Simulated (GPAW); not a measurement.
Crystal: InPd.

```xyz
2
Lattice="0.0000 2.7461 2.7461 2.7461 0.0000 2.7461 2.7461 2.7461 0.0000" Properties=species:S:1:pos:R:3 pbc="T T T"
In    0.0000    0.0000    0.0000
Pd    2.7461    2.7461    2.7461
```

The cell was built by a generator and needn't be a form met in nature.

| Property | Result |
| --- | --- |
| Program | GPAW 26.7.0 |
| Task | relaxation of cell and atoms |
| Functional | r2SCAN |
| Potentials or basis | GPAW PAW data sets (gpaw-data 1.2.1) |
| Cutoff | 600 eV |
| Basis | pw |
| k mesh | 8 × 8 × 8 |
| Occupations | fermi-dirac, width 0.05 eV |
| Spin | no spin polarisation |

At the start: pressure -2.9 GPa; volume 20.71 Å³/atom.

Q: Where does the relaxation end?

A: Over 3 steps the energy falls by 5.9 meV/atom and the volume is 20.03 Å³/atom (-3.3 %); space group Fm-3m (No. 225, to 0.05 Å).

Step by step:
```tsv
step	energy change (eV)	largest force (eV/Å)	pressure (GPa)	volume (Å³)
1	0.0000	0.0000	-2.87	41.42
2	-0.0052	0.0000	-2.20	41.09
3	-0.0118	0.0000	0.13	40.07
```

Final structure:
```
CELL_PARAMETERS angstrom
0.00000 2.71595 2.71595
2.71595 0.00000 2.71595
2.71595 2.71595 0.00000
ATOMIC_POSITIONS crystal
In 0.00000 0.00000 0.00000
Pd 0.50000 0.50000 0.50000
```

Caveat: the real-space grid changes only in steps as the cell moves; the PAW data sets were made with another functional, which shifts forces and pressure a little.

The r2SCAN cell relaxation behind this (2 atoms in its input) took 4.8 min on one thread of Arm Neoverse V2. The host was shared, so the time is rough.
